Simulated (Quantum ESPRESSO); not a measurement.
# Si3S (P31m) in Quantum ESPRESSO: reference runs

Aim: a first look at Si3S with PBE, on the cell as given.

All numbers are computed with Quantum ESPRESSO 7.5; they aren't measurements. Logs are shortened: lines on timing, memory, paths and dates and some standing lists are left out, and cuts for length are marked.

**1. Starting point**

Symmetry: P31m, No. 157, trigonal system. The conventional cell has a = 3.782 Å, b = 3.782 Å, c = 6.195 Å, α = 90.00°, β = 90.00°, γ = 120.00°. Around Si (site symmetry m) lie 1 S at 1.92 Å and 2 Si at 2.09 Å. Around S (site symmetry 3m) lie 3 Si at 1.92 Å.

The cell was built by a generator and needn't be a form met in nature.

**2. Single point, PBE**

pw.in reads:

```
&CONTROL
  calculation = 'scf'
  prefix = 'pwscf'
  outdir = './tmp'
  pseudo_dir = './pseudo'
  tprnfor = .true.
  tstress = .true.
  disk_io = 'nowf'
/
&SYSTEM
  ibrav = 0
  nat = 4
  ntyp = 2
  ecutwfc = 55
  ecutrho = 440
  nbnd = 15
  occupations = 'smearing'
  smearing = 'fd'
  degauss = 0.00367493
/
&ELECTRONS
  conv_thr = 8d-10
  electron_maxstep = 120
  mixing_beta = 0.5
/
ATOMIC_SPECIES
Si    28.0850 Si.pbe-n-rrkjus_psl.1.0.0.UPF
S     32.0600 s_pbe_v1.4.uspp.F.UPF
CELL_PARAMETERS angstrom
   3.7817031500    0.0000000000    0.0000000000
  -1.8908515800    3.2750510000    0.0000000000
   0.0000000000    0.0000000000    6.1945718800
ATOMIC_POSITIONS crystal
Si     0.3186794300    0.0000000000    0.6373158700
Si     0.0000000000    0.3186794300    0.6373158700
Si     0.6813205700    0.6813205700    0.6373158700
S      0.0000000000    0.0000000000    0.8783203800
K_POINTS automatic
8 8 5 0 0 0
```

Potentials or basis: SSSP 1.3 efficiency PBE.

Command:

```sh
$ OMP_NUM_THREADS=1 pw.x -in pw.in > pw.out
```

pw.out:

```text
This program is part of the open-source Quantum ESPRESSO suite
     for quantum simulation of materials; please cite
         "P. Giannozzi et al., J. Phys.:Condens. Matter 21 395502 (2009);
         "P. Giannozzi et al., J. Phys.:Condens. Matter 29 465901 (2017);
         "P. Giannozzi et al., J. Chem. Phys. 152 154105 (2020);
     in publications or presentations arising from this work. More details at

     Message from routine setup:
     using ibrav=0 with symmetry is DISCOURAGED, use correct ibrav instead

     G-vector sticks info
     --------------------
     sticks:   dense  smooth     PW     G-vecs:    dense   smooth      PW
     Sum        1531     769    223                80689    28483    4523

     Using Slab Decomposition

     bravais-lattice index     =            0
     lattice parameter (alat)  =       7.1464  a.u.
     unit-cell volume          =     517.7420 (a.u.)^3
     number of atoms/cell      =            4
     number of atomic types    =            2
     number of electrons       =        18.00
     number of Kohn-Sham states=           15
     kinetic-energy cutoff     =      55.0000  Ry
     charge density cutoff     =     440.0000  Ry
     scf convergence threshold =      8.0E-10
     mixing beta               =       0.5000
     number of iterations used =            8  plain     mixing
     Exchange-correlation=  SLA  PW   PBX  PBC
                           (   1   4   3   4   0   0   0)

     celldm(1)=   7.146383  celldm(2)=   0.000000  celldm(3)=   0.000000
     celldm(4)=   0.000000  celldm(5)=   0.000000  celldm(6)=   0.000000

     crystal axes: (cart. coord. in units of alat)
               a(1) = (   1.000000   0.000000   0.000000 )
               a(2) = (  -0.500000   0.866025   0.000000 )
               a(3) = (   0.000000   0.000000   1.638038 )

     reciprocal axes: (cart. coord. in units 2 pi/alat)
               b(1) = (  1.000000  0.577350 -0.000000 )
               b(2) = (  0.000000  1.154701  0.000000 )
               b(3) = (  0.000000 -0.000000  0.610487 )

     PseudoPot. # 1 for Si read from file:
     Si.pbe-n-rrkjus_psl.1.0.0.UPF
     Pseudo is Ultrasoft + core correction, Zval =  4.0
     Generated using "atomic" code by A. Dal Corso  v.5.1
     Using radial grid of 1141 points,  6 beta functions with:
                l(1) =   0
                l(2) =   0
                l(3) =   1
                l(4) =   1
                l(5) =   2
                l(6) =   2
     Q(r) pseudized with 0 coefficients

     PseudoPot. # 2 for S  read from file:
     s_pbe_v1.4.uspp.F.UPF
     Pseudo is Ultrasoft + core correction, Zval =  6.0
     Generated by new atomic code, or converted to UPF format
     Using radial grid of  907 points,  6 beta functions with:
                l(1) =   0
                l(2) =   0
                l(3) =   1
                l(4) =   1
                l(5) =   2
                l(6) =   2
     Q(r) pseudized with  8 coefficients,  rinner =    1.300   1.300   1.300
                                                       1.300   1.300

     atomic species   valence    mass     pseudopotential
     Si                4.00    28.08500     Si( 1.00)
     S                 6.00    32.06000     S ( 1.00)

      6 Sym. Ops. (no inversion) found

   Cartesian axes

     site n.     atom                  positions (alat units)
         1        Si     tau(   1) = (   0.3186794   0.0000000   1.0439473  )
         2        Si     tau(   2) = (  -0.1593397   0.2759845   1.0439473  )
         3        Si     tau(   3) = (   0.3406603   0.5900409   1.0439473  )
         4        S      tau(   4) = (   0.0000000   0.0000000   1.4387218  )

     number of k points=    40  Fermi-Dirac smearing, width (Ry)=  0.0037
                       cart. coord. in units 2pi/alat
        k(    1) = (   0.0000000   0.0000000   0.0000000), wk =   0.0062500
        k(    2) = (   0.0000000   0.0000000   0.1220973), wk =   0.0125000
        k(    3) = (   0.0000000   0.0000000   0.2441946), wk =   0.0125000
        k(    4) = (   0.0000000   0.1443376   0.0000000), wk =   0.0375000
        k(    5) = (   0.0000000   0.1443376   0.1220973), wk =   0.0750000
        k(    6) = (   0.0000000   0.1443376   0.2441946), wk =   0.0750000
[... 32 lines left out ...]
        k(   39) = (  -0.2500000  -0.5773503   0.1220973), wk =   0.0375000
        k(   40) = (  -0.2500000  -0.5773503   0.2441946), wk =   0.0375000

     Dense  grid:    80689 G-vectors     FFT dimensions: (  48,  48,  80)

     Smooth grid:    28483 G-vectors     FFT dimensions: (  36,  36,  60)

     Initial potential from superposition of free atoms

     starting charge      17.9983, renormalised to      18.0000
     Starting wfcs are   16 randomized atomic wfcs

     Self-consistent Calculation

     iteration #  1     ecut=    55.00 Ry     beta= 0.50
     Davidson diagonalization with overlap
     ethr =  1.00E-02,  avg # of iterations =  4.9

     total energy              =     -57.54218440 Ry
     estimated scf accuracy    <       0.64444187 Ry

     iteration #  2     ecut=    55.00 Ry     beta= 0.50
     Davidson diagonalization with overlap
     ethr =  3.58E-03,  avg # of iterations =  2.0

     total energy              =     -57.69269643 Ry
     estimated scf accuracy    <       0.11456022 Ry

     iteration #  3     ecut=    55.00 Ry     beta= 0.50
     Davidson diagonalization with overlap
     ethr =  6.36E-04,  avg # of iterations =  2.3

     total energy              =     -57.71793050 Ry
     estimated scf accuracy    <       0.00980650 Ry

     iteration #  4     ecut=    55.00 Ry     beta= 0.50
     Davidson diagonalization with overlap
     ethr =  5.45E-05,  avg # of iterations =  6.2

     total energy              =     -57.72006050 Ry
     estimated scf accuracy    <       0.00174393 Ry

     iteration #  5     ecut=    55.00 Ry     beta= 0.50
     Davidson diagonalization with overlap
     ethr =  9.69E-06,  avg # of iterations =  3.5
[... 15 lines left out ...]
     total energy              =     -57.72038432 Ry
     estimated scf accuracy    <       0.00000027 Ry

     iteration #  8     ecut=    55.00 Ry     beta= 0.50
     Davidson diagonalization with overlap
     ethr =  1.49E-09,  avg # of iterations =  3.8

     total energy              =     -57.72038441 Ry
     estimated scf accuracy    <       0.00000008 Ry

     iteration #  9     ecut=    55.00 Ry     beta= 0.50
     Davidson diagonalization with overlap
     ethr =  4.40E-10,  avg # of iterations =  2.0

     total energy              =     -57.72038443 Ry
     estimated scf accuracy    <          1.9E-09 Ry

     iteration # 10     ecut=    55.00 Ry     beta= 0.50
     Davidson diagonalization with overlap
     ethr =  1.06E-11,  avg # of iterations =  4.0

     End of self-consistent calculation

          k = 0.0000 0.0000 0.0000 (  3597 PWs)   bands (ev):

   -12.8175  -5.5694  -0.9528  -0.5218  -0.5218   1.8159   3.3751   3.7137
     3.7137   8.6118   8.8742   8.8742   9.9025  11.8903  11.8903

          k = 0.0000 0.0000 0.1221 (  3586 PWs)   bands (ev):

   -12.8164  -5.5875  -0.9351  -0.5210  -0.5210   1.9169   3.3756   3.7132
     3.7132   8.0658   8.8565   8.8565  10.0429  11.8635  11.8635

          k = 0.0000 0.0000 0.2442 (  3598 PWs)   bands (ev):

   -12.8147  -5.6164  -0.9079  -0.5198  -0.5198   2.0978   3.3765   3.7123
     3.7123   7.3988   8.8285   8.8285  10.0778  11.8208  11.8208

          k = 0.0000 0.1443 0.0000 (  3569 PWs)   bands (ev):

   -12.7000  -5.5297  -2.0161  -0.7884   0.0511   1.8780   2.4418   3.7971
     5.2805   7.8484   9.0946   9.2565  10.3691  11.3866  12.1726

          k = 0.0000 0.1443 0.1221 (  3584 PWs)   bands (ev):

   -12.6990  -5.5457  -2.0194  -0.7874   0.0870   1.9006   2.5025   3.7932
     5.2764   7.6640   8.9229   9.0792  10.4935  11.3447  12.2066

          k = 0.0000 0.1443 0.2442 (  3589 PWs)   bands (ev):

   -12.6973  -5.5712  -2.0242  -0.7859   0.1421   1.9314   2.6253   3.7865
     5.2696   7.2929   8.6145   9.0514  10.5452  11.3297  12.2423
[... 11 lines left out ...]
          k = 0.0000 0.2887 0.2442 (  3575 PWs)   bands (ev):

   -12.3841  -5.5740  -3.1358  -1.3195   0.1054   1.1073   3.1209   4.2852
     6.0527   7.8074   8.8425   9.4455  10.8056  11.0540  12.8807

          k = 0.0000 0.4330 0.0000 (  3562 PWs)   bands (ev):

   -12.0145  -5.9027  -3.5206  -1.7343  -0.2993   0.6795   2.7089   4.8861
     7.1180   8.1752   8.7039  10.5501  11.9491  12.2302  12.7894

          k = 0.0000 0.4330 0.1221 (  3558 PWs)   bands (ev):

   -12.0138  -5.9029  -3.5376  -1.7334  -0.2916   0.6705   2.7841   4.8786
     7.1328   8.2650   8.6470  10.4100  11.3543  12.3404  13.1519

          k = 0.0000 0.4330 0.2442 (  3552 PWs)   bands (ev):

   -12.0125  -5.9033  -3.5645  -1.7318  -0.2799   0.6548   2.9150   4.8685
     7.1414   8.3739   8.6093  10.0862  10.9616  12.5202  13.3198

          k = 0.0000-0.5774 0.0000 (  3558 PWs)   bands (ev):

   -11.8355  -6.1647  -3.5319  -1.8700  -0.4437   0.4546   2.6574   4.9429
     7.3797   8.2173  10.0031  10.7354  11.3217  12.2568  12.5115

          k = 0.0000-0.5774 0.1221 (  3550 PWs)   bands (ev):

   -11.8349  -6.1630  -3.5485  -1.8693  -0.4381   0.4308   2.7361   4.9315
     7.5457   8.1489  10.0158  10.6539  11.0470  12.2654  12.3936

          k = 0.0000-0.5774 0.2442 (  3546 PWs)   bands (ev):

   -11.8338  -6.1601  -3.5751  -1.8680  -0.4293   0.3930   2.8689   4.9146
     7.8493   8.0315  10.0501  10.3570  10.8640  11.7892  12.6392

          k = 0.1250 0.2165 0.0000 (  3555 PWs)   bands (ev):

   -12.4838  -5.5108  -2.7467  -1.6120   0.3735   1.5633   2.8135   3.7371
     6.0557   7.9215   9.1952   9.4878  11.1256  11.1853  12.2834

          k = 0.1250 0.2165 0.1221 (  3581 PWs)   bands (ev):

   -12.4828  -5.5220  -2.7568  -1.6110   0.4207   1.5638   2.8617   3.7513
     6.0423   7.7719   9.1699   9.3285  11.0630  11.1286  12.1063

          k = 0.1250 0.2165 0.2442 (  3572 PWs)   bands (ev):

   -12.4812  -5.5400  -2.7717  -1.6088   0.4881   1.5617   2.9892   3.7402
     6.0242   7.5063   9.0653   9.1411  11.1389  11.1554  11.8605

          k = 0.1250 0.3608 0.0000 (  3566 PWs)   bands (ev):

   -12.1343  -5.6641  -3.3139  -2.4839   0.4687   1.1619   2.8224   4.3512
     6.3217   8.1250   9.2202  10.4574  11.6351  11.8540  12.6950

          k = 0.1250 0.3608 0.1221 (  3566 PWs)   bands (ev):

   -12.1335  -5.6672  -3.3285  -2.4850   0.4956   1.1566   2.8746   4.3643
     6.2951   8.1360   9.1959  10.3442  11.2295  11.8646  12.7550

          k = 0.1250 0.3608 0.2442 (  3571 PWs)   bands (ev):
[... 79 lines left out ...]
          k =-0.2500-0.4330 0.1221 (  3564 PWs)   bands (ev):

   -11.8508  -5.6940  -3.9379  -3.1022   0.6461   1.3272   2.6341   5.1752
     6.0732   8.1975   9.5402  10.5390  11.5408  12.2023  12.5329

          k =-0.2500-0.4330 0.2442 (  3567 PWs)   bands (ev):

   -11.8497  -5.6935  -3.9353  -3.1310   0.6413   1.3131   2.7418   5.1966
     6.0329   8.3603   9.7018  10.3451  11.1936  12.3696  12.4832

          k =-0.2500-0.5774 0.1221 (  3565 PWs)   bands (ev):

   -11.7225  -5.5909  -4.5653  -2.9988   0.7596   1.0898   2.5795   5.5196
     7.1312   7.8196   9.0457   9.4345  11.7460  12.2528  13.4322

          k =-0.2500-0.5774 0.2442 (  3569 PWs)   bands (ev):

   -11.7215  -5.5881  -4.5637  -3.0268   0.7276   1.0796   2.6982   5.5061
     7.1614   7.7953   9.3794   9.6768  11.0679  12.4728  12.8619

     the Fermi energy is     7.4848 ev

!    total energy              =     -57.72038443 Ry
     estimated scf accuracy    <          6.5E-10 Ry
     smearing contrib. (-TS)   =      -0.00080129 Ry
     internal energy E=F+TS    =     -57.71958314 Ry

     The total energy is F=E-TS. E is the sum of the following terms:
     one-electron contribution =     -27.53187305 Ry
     hartree contribution      =      22.10039334 Ry
     xc contribution           =     -28.21604559 Ry
     ewald contribution        =     -24.07205784 Ry

     convergence has been achieved in  10 iterations

     Forces acting on atoms (cartesian axes, Ry/au):

     atom    1 type  1   force =     0.28813611    0.00000000   -0.18992226
     atom    2 type  1   force =    -0.14406806    0.24953319   -0.18992226
     atom    3 type  1   force =    -0.14406806   -0.24953319   -0.18992226
     atom    4 type  2   force =     0.00000000   -0.00000000    0.56976679

     Total force =     0.825780     Total SCF correction =     0.000027

     Computing stress (Cartesian axis) and pressure

          total   stress  (Ry/bohr**3)                   (kbar)     P=      613.42
   0.00472200   0.00000000   0.00000000          694.63        0.00        0.00
   0.00000000   0.00472200  -0.00000000            0.00      694.63       -0.00
   0.00000000   0.00000000   0.00306575            0.00        0.00      450.99

=------------------------------------------------------------------------------=
   JOB DONE.
=------------------------------------------------------------------------------=
```

Wall time 32 s (1 thread of AMD EPYC 9R45 (Zen 5), shared host); peak memory 0.35 GiB.

Results:

| Item | Value |
| --- | --- |
| Free energy | -785.3258 eV |
| Pressure | 61.3 GPa |
| Largest force | 14.649 eV/Å |
| Band gap on the k mesh | none (metal or under the smearing width) |

Forces on the atoms (eV/Å):
```
Si   7.408  0.000 -4.883
Si  -3.704  6.416 -4.883
Si  -3.704 -6.416 -4.883
S    0.000  0.000 14.649
```

Caveat: the pressure on the cell as given is tens of GPa; this functional lacks dispersion, which binds the layers, so the pressure and a relaxed spacing across them are unreliable; forces of over 1 eV/Å show positions far from the minimum, so gaps and moduli don't describe the material at rest.
